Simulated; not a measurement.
MoGe2As4 (MoSi2N4-type monolayer) at its r2SCAN geometry, run in a plane-wave code at 3 levels of theory. These are computed values for a non-magnetic cell that may be hypothetical; none is a measurement.

The PBE+SOC input:
```yaml
crystal:
  lattice:
    - [3.6617986905, 0.0, 0.0]
    - [-1.8308993452, 3.1712106895, 0.0]
    - [0.0, 0.0, 43.7510988456]
  atoms:
    - { symbol: Mo, position: [0.0, 0.0, 0.2971353942] }
    - { symbol: As, position: [0.3333333333, 0.6666666667, 0.3304863763] }
    - { symbol: As, position: [0.3333333333, 0.6666666667, 0.263784412] }
    - { symbol: Ge, position: [0.3333333333, 0.6666666667, 0.3856070128] }
    - { symbol: Ge, position: [0.3333333333, 0.6666666667, 0.2086637755] }
    - { symbol: As, position: [0.6666666667, 0.3333333333, 0.4118608744] }
    - { symbol: As, position: [0.6666666667, 0.3333333333, 0.1824099139] }
  periodic: [true, true, false]
kpoints:
  mp_grid: { grid: [12, 12, 1] }
  band_path:
    path:
      - [0.0, 0.0, 0.0]
      - [0.5, 0.0, 0.0]
      - [0.3333333333, 0.3333333333, 0.0]
      - [-0.041667, 0.0, 0.0]
    npoints: 1
hamiltonian:
  xc: pbe
scf:
  occupations: { method: fermi_dirac, width: 0.02 }
  n_extra_bands: 10
magnetization:
  noncollinear: true
  spin_orbit: true
output:
  forces: true
  stress: true
  eigenvalues: true
```

Main results, then, where recorded, the levels near the gap in eV from the Fermi energy (columns number the bands from 0), one row a point of the path (Γ, M, K, Γ–M (0.08)):
```
Crystal: 7 atoms, lattice volume = 508.052 Å³
Symmetry: 12 space group operations + 12 with time reversal
Magnetic group: BNS 187.210 (UNI 1440)
```
```
Basis set: ecut = 420 eV, 9843 PW (Γ)
k-points: 19 of 144 (time reversal used)
SCF 1 converged in 10 iterations: F = -32972.612193 eV  dr2 = 3.68e-8
Free energy (F): -32972.612193 eV
Fermi energy:    -4.708160 eV
--- Forces (eV/Å), atoms counted from 1 ---
  atom   1  Mo      0.00000      0.00000      0.00000
  atom   2  As      0.00000      0.00000    -0.01007
  atom   3  As      0.00000      0.00000      0.01007
  atom   4  Ge      0.00000      0.00000    -0.14487
  atom   5  Ge      0.00000      0.00000      0.14487
  atom   6  As      0.00000      0.00000      0.41158
  atom   7  As      0.00000      0.00000    -0.41158
--- 2D stress c σ (N/m, compression-positive) ---
        2.750424       0.000000       0.000000
        0.000000       2.750424       0.000000
        0.000000       0.000000       0.000000
  P = ½ c Tr σ = 2.7504 N/m
```
```tsv
band_96	band_97	band_98	band_99	band_100	band_101	band_102	band_103	band_104	band_105	band_106	band_107
-0.479	-0.479	-0.457	-0.457	-0.236	-0.236	1.737	1.737	1.758	1.758	2.486	2.486
-1.403	-1.403	-1.042	-1.042	-0.950	-0.950	0.859	0.859	1.028	1.028	1.063	1.063
-1.954	-1.910	-1.876	-1.829	-0.409	-0.227	0.214	0.228	0.511	0.627	1.501	1.518
-0.604	-0.604	-0.577	-0.577	-0.229	-0.229	1.914	1.914	1.977	1.977	2.456	2.456
```

PBE+SOC gives a direct gap of 0.44 eV at K.

Question: In the first input these blocks are replaced (the band path and keys that only write files left aside):
```yaml
kpoints:
  mp_grid: { grid: [6, 6, 1] }
hamiltonian:
  xc: hse06
scf:
  occupations: { method: fixed }
  n_extra_bands: 5
```
(magnetization left out)
What comes out?

Answer:
```
Basis set: ecut = 420 eV, 9843 PW (Γ)
k-points: 7 of 36 (time reversal used)
SCF 1 stopped early in 8 iterations: F = -32970.702273 eV  dr2 = 9.70e-6
Exchange kernel: α = 0.2500, screened, ω = 0.2079 Å⁻¹, Wigner–Seitz truncation, v(0) = 1046.4231 eV·Å³, q-mesh 6×6×1
SCF 2 stopped early in 9 iterations: F = -32979.056086 eV  dr2 = 7.78e-6
hybrid outer 1: dexx = +3.743e-2 eV, tail = 2.77e-4 eV
SCF 3 converged in 8 iterations: F = -32979.057433 eV  dr2 = 3.63e-9
hybrid outer 2: dexx = +9.285e-6 eV, tail = 1.39e-7 eV, Δε = 3.97e-3 eV, ΔF = 6.06e-3 eV/Å
SCF 4 converged in 4 iterations: F = -32979.057433 eV  dr2 = 1.64e-9
hybrid outer 3: dexx = +2.125e-9 eV, tail = 3.46e-9 eV, Δε = 6.28e-5 eV, ΔF = 1.92e-4 eV/Å
Free energy (F): -32979.057433 eV
Fermi energy:    -5.323848 eV
--- Forces (eV/Å), atoms counted from 1 ---
  atom   1  Mo      0.00000      0.00000      0.00000
  atom   2  As      0.00000      0.00000    -0.14715
  atom   3  As      0.00000      0.00000      0.14715
  atom   4  Ge      0.00000      0.00000    -0.03120
  atom   5  Ge      0.00000      0.00000      0.03120
  atom   6  As      0.00000      0.00000    -0.00279
  atom   7  As      0.00000      0.00000      0.00279
--- 2D stress c σ (N/m, compression-positive) ---
       -1.383543       0.000000       0.000000
        0.000000      -1.383543       0.000000
        0.000000       0.000000       0.000000
  P = ½ c Tr σ = -1.3835 N/m
```
```tsv
band_48	band_49	band_50	band_51	band_52	band_53
-0.423	-0.423	-0.069	2.728	2.765	3.464
-1.315	-0.918	-0.859	1.659	1.799	1.896
-1.905	-1.863	0.000	0.764	1.372	2.428
-0.510	-0.476	-0.063	2.899	2.972	3.379
```
With HSE06 the gap is 0.76 eV and direct, at K. With the atoms held, the mean in-plane stress is -1.4 N/m (compression positive). The stress of a hybrid is loosely converged here.

PBE0. Against the first input these blocks differ (the band path and keys that only write files left aside):
```yaml
kpoints:
  mp_grid: { grid: [6, 6, 1] }
hamiltonian:
  xc: pbe0
scf:
  occupations: { method: fixed }
  n_extra_bands: 5
```
(magnetization left out)

```
Basis set: ecut = 420 eV, 9843 PW (Γ)
k-points: 7 of 36 (time reversal used)
SCF 1 stopped early in 8 iterations: F = -32970.701565 eV  dr2 = 1.03e-5
SCF 2 stopped early in 11 iterations: F = -32978.485941 eV  dr2 = 2.36e-6
hybrid outer 1: dexx = +5.553e-2 eV, tail = 3.50e-4 eV
SCF 3 converged in 9 iterations: F = -32978.487413 eV  dr2 = 3.23e-9
hybrid outer 2: dexx = +7.160e-6 eV, tail = 1.68e-7 eV, Δε = 4.28e-3 eV, ΔF = 7.64e-3 eV/Å
SCF 4 converged in 4 iterations: F = -32978.487414 eV  dr2 = 2.94e-10
hybrid outer 3: dexx = +3.878e-9 eV, tail = 8.71e-10 eV, Δε = 7.58e-5 eV, ΔF = 2.01e-4 eV/Å
Free energy (F): -32978.487414 eV
Fermi energy:    -5.613948 eV
--- Forces (eV/Å), atoms counted from 1 ---
  atom   1  Mo      0.00000      0.00000      0.00000
  atom   2  As      0.00000      0.00000    -0.12193
  atom   3  As      0.00000      0.00000      0.12193
  atom   4  Ge      0.00000      0.00000    -0.02925
  atom   5  Ge      0.00000      0.00000      0.02925
  atom   6  As      0.00000      0.00000    -0.02635
  atom   7  As      0.00000      0.00000      0.02635
--- 2D stress c σ (N/m, compression-positive) ---
       -1.619145       0.000000       0.000000
        0.000000      -1.619145       0.000000
        0.000000       0.000000       0.000000
  P = ½ c Tr σ = -1.6191 N/m
```
```tsv
band_48	band_49	band_50	band_51	band_52	band_53
-0.461	-0.461	-0.120	3.334	3.373	4.103
-1.369	-0.973	-0.908	2.281	2.420	2.524
-1.980	-1.933	0.000	1.337	1.989	3.075
-0.549	-0.513	-0.112	3.501	3.576	4.015
```

PBE0 gives a direct gap of 1.34 eV at K. With the atoms held, the mean in-plane stress is -1.6 N/m (compression positive). (The program warns that its thresholds are loose for a hybrid's stress.)

Small level splittings and stresses of the hybrids carry the error of their coarser meshes.

Totals of different functionals, or with and without spin-orbit coupling, can't be compared.

Only the levels marked +SOC include spin-orbit coupling.

Run times: 6 timed runs behind this (inputs of 7 atoms) needed 11 s to 11 min of wall time each (median 49 s), on 4 threads of AMD EPYC 9R45 (Zen 5). For example: PBE band structure, 11 s; PBE relaxation, 36 s; r2SCAN relaxation, 48 s; PBE0 single point, 9.7 min; HSE06 single point, 11 min. Launch command: `dft run input.yaml --threads 4 --pin off --max-ram 5529MiB --backend cpu --events-out ev --progress --plain --runs-dir out`. The times give a sense of scale, and aren't a controlled comparison. The hosts were shared, and the program was a development build.
